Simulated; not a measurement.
# AlGaP2: the cost of one run

Method: DFT LDA, scalar-relativistic, plane waves, PAW.

17 further runs of the same task are left out: 1 that didn't finish, 16 set aside as unsound or not needed.

## 1. The system as given

Symmetry: P-4m2, No. 115, tetragonal system. The conventional cell has a = 3.829 Å, b = 3.829 Å, c = 5.410 Å, α = 90.00°, β = 90.00°, γ = 90.00°. Al (site symmetry -4m2) is surrounded by 4 P at 2.35 Å. Ga (site symmetry -4m2) is surrounded by 4 P at 2.34 Å. Around P (site symmetry 2mm) lie 2 Ga at 2.34 Å and 2 Al at 2.35 Å.

As a file:

```
Al Ga P
1.0
     3.82904    0.00000    0.00000
     0.00000    3.82904    0.00000
     0.00000    0.00000    5.41043
Al Ga P
1 1 2
Direct
  0.50000 0.50000 0.50000
  0.00000 0.00000 0.00000
  0.00000 0.50000 0.24923
  0.50000 0.00000 0.75077
```

It goes back to an entry of the Materials Project, which need not be the stable form.

This cell was relaxed beforehand with the same method: volume 19.83 Å³/atom, gap on the mesh 1.42 eV.

## 2. The scan

Atoms count from 1 in the order of the input.

The energy is mapped over a free internal coordinate and the cell.

The axes are (1) shift of P3 along [0 0 1], its symmetry partners moved as symmetry demands (measured in the relaxed cell): 7 values from −0.15 Å; (2) volume per atom at fixed shape: 7 values from 18.25 to 21.42 Å³.

Nothing else is relaxed (all other coordinates fixed). Energies count from the relaxed crystal. Points are written as (first, second).

## 3. Point (−0.15 Å, 18.25 Å³)

The input, input.yaml:

```yaml
crystal:
  lattice:
    - [3.7240940415, 0.0, 0.0]
    - [0.0, 3.7240940415, 0.0]
    - [0.0, 0.0, 5.2621422053]
  atoms:
    - { symbol: Al, position: [0.5, 0.5, 0.5] }
    - { symbol: Ga, position: [0.0, 0.0, 0.0] }
    - { symbol: P, position: [0.0, 0.5, 0.2215016043] }
    - { symbol: P, position: [0.5, 0.0, 0.7784983957] }
basis:
  ecutwfc: 420
kpoints:
  mp_grid: { grid: [8, 8, 6] }
hamiltonian:
  xc: lda
  pseudopotentials: { kind: paw, paw: { folder: soft_1 } }
scf:
  occupations: { method: gaussian, width: 0.05 }
output:
  forces: true
  stress: true
  eigenvalues: true
```

On the command line:

```bash
dft run input.yaml --threads 1 --pin off --max-ram 2048MiB --backend cpu --events-out ev --progress --plain --runs-dir out
```

Q: Estimate wall time and peak memory on 1 thread of Arm Neoverse N1, shared host.

About 16 s, with a peak of 0.36 GiB.
